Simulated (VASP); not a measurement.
# KBr: GW0 in imaginary time, energies updated in G on PBE

KBr, Pm-3m (no. 221), 2 atoms in the cell. PBE, GW; PAW potentials Br_GW, K_sv_GW (PBE set).

GW scheme: evGW0 low-scaling; Iterations: 4; Orbital cutoff (eV): 300; Response cutoff (eV): 200; Empty bands, in units of the plane waves under the response cutoff: 2; Frequency points: 8.

## Input

INCAR.step1:
```
SYSTEM = KBr
  PREC = Accurate
  ENCUT = 300
  ISMEAR = 0
  SIGMA = 0.05
  LASPH = .True.
  LREAL = .False.
  GGA = PE
  ALGO = Normal
  EDIFF = 1E-8
  NELM = 150
  LWAVE = .True.
  LCHARG = .False.
```

INCAR.step2, as INCAR.step1 but for:
```
- ALGO = Normal
- NELM = 150
+ ALGO = Exact
+ NELM = 1
+ ISTART = 1
+ NBANDS = 784
+ LOPTICS = .True.
```

INCAR.step3:
```
SYSTEM = KBr
  PREC = Accurate
  ENCUT = 300
  ISMEAR = 0
  SIGMA = 0.05
  LASPH = .True.
  LREAL = .False.
  GGA = PE
  ALGO = EVGW0R
  NBANDS = 784
  NBANDSGW = 12
  ENCUTGW = 200
  NOMEGA = 8
  PRECFOCK = Low
  ISTART = 1
  LWAVE = .False.
  LCHARG = .False.
  NELMGW = 4
  MAXMEM = 1800
  LFOCKSTD = .True.
```

KPOINTS:
```
Automatic mesh
0
Gamma
  4 4 4
  0 0 0
```

POSCAR:
```
KBr
1.0
    4.0434990000      0.0000000000      0.0000000000
    0.0000000000      4.0434990000      0.0000000000
    0.0000000000      0.0000000000      4.0434990000
Br K
1 1
Direct
    0.5000000000      0.5000000000      0.5000000000
    0.0000000000      0.0000000000      0.0000000000
```

Commands (each step's output is kept before the next begins):
```
cat potpaw_PBE.64/Br_GW/POTCAR potpaw_PBE.64/K_sv_GW/POTCAR > POTCAR
cp INCAR.step1 INCAR
mpirun -np 4 vasp_std > vasp.out
cp INCAR.step2 INCAR
mpirun -np 4 vasp_std > vasp.out
cp INCAR.step3 INCAR
mpirun -np 4 vasp_std > vasp.out
```

## Result

- Quasiparticle gap on the mesh (eV): 6.62
- Gap of the starting point on the mesh (eV): 3.85
- Quasiparticle gap at the zone centre (eV): 6.87
- Starting gap at the zone centre (eV): 4.11
- Correction of the gap between the band edges on the mesh (eV): 2.77
- Shift of the valence top (eV): -2.20
- Shift of the conduction bottom (eV): 0.56
- Z of the valence top at the zone centre: 0.74

Levels near the gap:

| k point | band | start (eV) | quasiparticle (eV) |
|---|---|---|---|
| 0 0 0 | 5 | -11.61 | -15.56 |
| 0 0 0 | 6 | 0.23 | -1.96 |
| 0 0 0 | 7 | 0.23 | -1.96 |
| 0 0 0 | 8 | 0.23 | -1.96 |
| 0 0 0 | 9 | 4.34 | 4.90 |
| 0 0 0 | 10 | 6.34 | 7.45 |
| 0 0 0 | 11 | 6.34 | 7.45 |
| 0 0 0 | 12 | 10.08 | 12.47 |
| 0.5 0.5 0 | 5 | -11.58 | -15.53 |
| 0.5 0.5 0 | 6 | -0.90 | -3.27 |
| 0.5 0.5 0 | 7 | -0.90 | -3.27 |
| 0.5 0.5 0 | 8 | 0.49 | -1.72 |
| 0.5 0.5 0 | 9 | 5.71 | 6.52 |
| 0.5 0.5 0 | 10 | 6.98 | 8.20 |
| 0.5 0.5 0 | 11 | 8.52 | 10.23 |
| 0.5 0.5 0 | 12 | 8.52 | 10.23 |

Gap by iteration:

| iteration | gap (eV) |
|---|---|
| 1 | 6.22 |
| 2 | 6.56 |
| 3 | 6.61 |
| 4 | 6.62 |

Limits: this is another structure than the stable one of the compound.

VASP 6.6.1 took 1251 s on 4 cores (Intel Xeon Platinum 8488C (Sapphire Rapids)), a shared host.
